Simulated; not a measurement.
All numbers below come from an electronic-structure code, DFT PBE, scalar-relativistic, plane waves, PAW. All cells share a 420 eV cutoff and Γ-centred k meshes spaced about 0.3 Å⁻¹ or finer (0.25 for metals, 2π included). No spin polarisation.

Relaxed structures of InGe3O3, with energies over the first row. Coordination counts O atoms around Ge and In (those within 1.25 times the shortest such distance or 1.15 times the sum of covalent radii; a plus sign parts nearer from farther groups; a slash parts the counts of unlike sites).

```csv
#,form,sites,V (Å³/atom),coordination,ΔE (meV/atom)
1,Cm,"In 2a; Ge 2a, 4b; O 4b, 2a",18.7,"In 1, Ge 2/3",0
2,P-31m,In 2c; Ge 6k; O 6k,17.7,"In 6, Ge 1",61
3,R3m,In 3a; Ge 9b; O 9b,16.3,"In 3, Ge 1+2",111
```

A further structure, relaxed alike:

```xyz
14
Lattice="3.5970 0.0000 0.0000 0.0000 3.5970 0.0000 0.0000 0.0000 19.1870" Properties=species:S:1:pos:R:3 pbc="T T T"
In    1.7985    0.0000    8.4937
In    0.0000    1.7985   10.6932
Ge    1.7985    0.0000   18.1371
Ge    0.0000    1.7985    1.0498
Ge    0.0000    1.7985   15.6337
Ge    1.7985    0.0000   13.5156
Ge    0.0000    1.7985    5.6714
Ge    1.7985    0.0000    3.5533
O     1.7985    1.7985    0.0000
O     0.0000    0.0000    0.0000
O     1.7985    1.7985   14.5839
O     0.0000    0.0000   14.5839
O     0.0000    0.0000    4.6030
O     1.7985    1.7985    4.6030
```

Problem. Place it among the others.

Solution. It falls between rows 1 and 2, 47 meV/atom above row 1, with space group P4/nmm (No. 129) and 17.7 Å³/atom. The shortest distance is 2.08 Å (Ge–O) in this cell and 1.88 Å (Ge–O) in row 1. Around In lie 4 In at 3.36 Å, 4 In at 3.60 Å, 4 Ge at 3.80 Å and 4 O at 4.29 Å; around Ge on its first site lie 4 O at 2.08 Å; Ge on its second site is surrounded by 4 O at 2.08 Å; O on a site of symmetry -4m2 is surrounded by 4 Ge at 2.08 Å and 4 O at 2.54 Å; 2 more sites not described.

For metals, differences of a few meV/atom aren't resolved. Weakly bound directions are ill-defined at this level, which has no dispersion term (Cm, P4/nmm, P-31m), and this can change margins and order among such cells. In Cm, R3m an odd number of electrons in the primitive cell allows no gap without spin; a larger cell or a magnetic state could open one. With atoms moved at random, row 1 came back. Row 2, row 3 and the further cell had no clear such test and can be saddle points.

Wall time of the runs, where recorded: PBE cell relaxation (4 runs, 7 to 14 atoms), 31 s to 9.9 min each on one thread; PBE phonon run, 20 min on 3 threads. They ran on Intel Xeon 6975P-C (Granite Rapids). Launch command of the longest: `dft run input.yaml --threads 3 --pin off --max-ram 7680MiB --backend cpu --events-out ev --progress --plain --runs-dir out`. The times give a sense of scale, and aren't a controlled comparison. The hosts were shared, and the program was a development build.
